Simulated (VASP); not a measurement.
**GeSe in VASP 6.6.1, single-point calculation**

INCAR

```
EDIFF = 1E-7
SIGMA = 0.02
NSW = 0
NELM = 120
LCHARG = .FALSE.
LASPH = .TRUE.
NBANDS = 17
LREAL = .TRUE.
GGA = PE
ENCUT = 520
IBRION = -1
LWAVE = .FALSE.
ISMEAR = -1
ISIF = 2
PREC = Accurate
```

KPOINTS

```
KPOINTS created by Atomic Simulation Environment
0
Gamma
5 5 5
0 0 0
```

POSCAR

```
Ge Se
 1.0000000000000000
     0.0000000000000000    2.8108905653999998    2.7546727541000000
     2.8108905653999998    0.0000000000000000    2.7546727541000000
     2.8108905653999998    2.8108905653999998    0.0000000000000000
 Ge  Se
   1   1
Cartesian
  0.0000000000000000  0.0000000000000000  0.0000000000000000
  2.8108905653999998  2.8108905653999998  2.7546727541000000
```

The recommended PBE PAW datasets give the neutral cell 20 valence electrons.

Command

```
mpirun -np 1 vasp_std
```

Q: Predict the outcome of this run.

A: It converged. Results: gap between bands v and c on the k mesh 0.97 eV; least direct gap on the k mesh 0.97 eV; pressure 2.4 GPa. Band v is the last that the valence electrons fill when counted band by band, and c is the next.

OSZICAR

```
N       E                     dE             d eps       ncg     rms          rms(c)
DAV:   1     0.115779333800E+03    0.11578E+03   -0.10212E+04   681   0.250E+03
DAV:   2     0.533995008985E+01   -0.11044E+03   -0.10612E+03   660   0.467E+02
DAV:   3    -0.814238657579E+01   -0.13482E+02   -0.13398E+02   707   0.997E+01
DAV:   4    -0.851115563860E+01   -0.36877E+00   -0.36855E+00   731   0.162E+01
DAV:   5    -0.851613505377E+01   -0.49794E-02   -0.49788E-02   767   0.222E+00    0.335E+00
DAV:   6    -0.843087906261E+01    0.85256E-01   -0.21846E-01   928   0.313E+00    0.205E+00
DAV:   7    -0.843204191019E+01   -0.11628E-02   -0.41324E-02   656   0.100E+00    0.909E-01
DAV:   8    -0.843358467022E+01   -0.15428E-02   -0.50622E-03   800   0.811E-01    0.759E-02
DAV:   9    -0.843354962990E+01    0.35040E-04   -0.68135E-04   885   0.332E-01    0.362E-02
DAV:  10    -0.843356922289E+01   -0.19593E-04   -0.81530E-05   725   0.570E-02    0.110E-02
DAV:  11    -0.843357079577E+01   -0.15729E-05   -0.16764E-05   855   0.536E-02    0.240E-03
DAV:  12    -0.843357080651E+01   -0.10738E-07   -0.12804E-06   799   0.131E-02    0.168E-03
DAV:  13    -0.843357058863E+01    0.21788E-06   -0.10539E-07   582   0.492E-03    0.613E-04
DAV:  14    -0.843357053063E+01    0.57995E-07   -0.32118E-08   345   0.112E-03
   1 F= -.84335705E+01 E0= -.84335705E+01  d E =-.617973E-11
```

These settings aren't sound, so the numbers aren't properties of the crystal.

On sound settings PBE gives a gap of 0.22 eV on its mesh and a pressure of 2.7 GPa for the intended cell.

The VASP run behind this (2 atoms in its input) took 22 s on one MPI rank of Intel Xeon Platinum 8488C. The host was shared with other jobs, which can slow a run.
